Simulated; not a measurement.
**SiO2: Field gradients at the nuclei**

The cell is a Materials Project structure (computed, not necessarily an observed phase), its atoms then relaxed with PBE in this cell.

Space group R-3:H (No. 148); a = 12.4918, c = 7.1126 Å, γ = 120.00°.

| site | Wyckoff | site symmetry | x | y | z |
| --- | --- | --- | --- | --- | --- |
| Si | 18f | 1 | 0.5863 | 0.6878 | 0.6254 |
| O7 | 18f | 1 | 0.9561 | 0.6036 | 0.5843 |
| O8 | 18f | 1 | 0.4386 | 0.1972 | 0.3989 |

One atom of each set is listed; the run and its k-mesh use a cell of 18 atoms with edges of 7.59, 7.59, 7.59 Å.

Computed with an electronic-structure code: DFT, r2SCAN, plane waves and PAW, scalar-relativistic, 500 eV cutoff, Γ-centred 4×4×4 k-points, Fermi–Dirac smearing 0.02 eV.

C_Q = eQV_zz/h, which is 24.18 MHz for Q = 1 b and V_zz = 10²¹ V/m²; η = (V_xx − V_yy)/V_zz.

¹⁷O: I = 5/2, Q = -25.58 mb. Quadrupole moments are those of Pyykkö's year-2017 table.

```csv
site,atoms,first shell,V_zz (10²¹ V/m²),η,C_Q (MHz)
Si,6,4 O at 1.62–1.63 Å,-0.65,0.08,–
O7,6,"2 Si at 1.62–1.63 Å, angle 146°",9.53,0.17,-5.89
O8,6,"2 Si at 1.62–1.63 Å, angle 144°",9.42,0.23,-5.83
```

At O7 and O8 V_zz runs parallel to the line that joins its two neighbours (within 1°) in each case.

Si has no stable isotope with a ground-state quadrupole moment in the table, so no C_Q is given.

The largest force is 0.3 eV/Å, so the atoms aren't at the calculated equilibrium and relaxing them would move these values.

Cost: the run behind this (18 atoms in its input) took 26 s of wall time on one thread of Intel Xeon 6975P-C (Granite Rapids). The command was `dft run input.yaml --threads 1 --pin off --max-ram 2560MiB --backend cpu --events-out ev --progress --plain --runs-dir out`. The host was shared, and the program was a development build.
